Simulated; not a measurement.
Computed with an electronic-structure code, DFT PBE, scalar-relativistic, plane waves, PAW. Settings: cutoff 420 eV, Γ-centred meshes spaced at most about 0.3 Å⁻¹, and about 0.25 Å⁻¹ or finer for metals (2π included), Gaussian smearing. No spin polarisation.

Temperature and zero-point effects are left out.

Task: Order these relaxed structures of Si₅Mo₂ by energy, lowest first, with the energy over the lowest of them.
A.

```
Si Mo
1.0
    -3.13675    3.13675    2.67474
     3.13675   -3.13675    2.67474
     3.13675    3.13675   -2.67474
Si Mo
5 2
Direct
  0.69992 0.30008 0.00000
  0.30008 0.69992 0.00000
  0.69992 0.69992 0.39985
  0.30008 0.30008 0.60015
  0.00000 0.00000 0.00000
  0.25000 0.75000 0.50000
  0.75000 0.25000 0.50000
```

B.

```
Si Mo
1.0
     2.06485    1.19214    6.74132
    -2.06485    1.19214    6.74132
     0.00000   -2.38428    6.74132
Si Mo
5 2
Direct
  0.20327 0.20327 0.20327
  0.79673 0.79673 0.79673
  0.32555 0.32555 0.32555
  0.67445 0.67445 0.67445
  0.50000 0.50000 0.50000
  0.06917 0.06917 0.06917
  0.93083 0.93083 0.93083
```

C.

```
Si Mo
1.0
     4.22595   -3.16106    0.00000
     4.22595    3.16106    0.00000
    -2.16458    0.00000    4.09249
Si Mo
5 2
Direct
  0.00000 0.00000 0.00000
  0.59269 0.21632 0.63777
  0.78368 0.40731 0.36223
  0.40731 0.78368 0.36223
  0.21632 0.59269 0.63777
  0.50000 0.00000 0.00000
  0.00000 0.50000 0.00000
```

D.

```
Si Mo
1.0
     5.03786    0.00000    0.00000
    -2.51893    4.36292    0.00000
     0.00000    0.00000    4.47978
Si Mo
5 2
Direct
  0.00000 0.00000 0.25489
  0.00000 0.00000 0.74511
  0.50000 0.00000 0.00000
  0.00000 0.50000 0.00000
  0.50000 0.50000 0.00000
  0.33333 0.66667 0.50000
  0.66667 0.33333 0.50000
```

Result: C (0 meV/atom), A (64 meV/atom), B (88 meV/atom), D (129 meV/atom). Forms: C C2/m; A I4/mmm; B R-3m; D P6/mmm. Counting Si atoms around Mo (those within 1.25 times the shortest such distance or 1.15 times the sum of covalent radii, 1.27 where that leaves under three; a plus sign parts nearer from farther groups): C has Mo 8; A has Mo 8; B has Mo 13; D has Mo 6+6. C holds Si–Si bonds in all directions (shortest 2.38 Å); A holds Si–Si units of three or more atoms (shortest 2.51 Å); B holds Si–Si bonds in all directions (shortest 2.40 Å); D holds Si–Si nets (shortest 2.20 Å). All come from invented guesses. The lowest form computed isn't among them: it has space group P1 (No. 1), 15.6 Å³/atom and lies 0.31 eV/atom below the best shown. Even the lowest of the cells shown lies +0.21 eV/atom against the elements.

For metals, differences of a few meV/atom aren't resolved. Cells relaxed within their symmetry can be saddle points. Some types were kept out of the candidates beforehand, so the set may lack a known form.
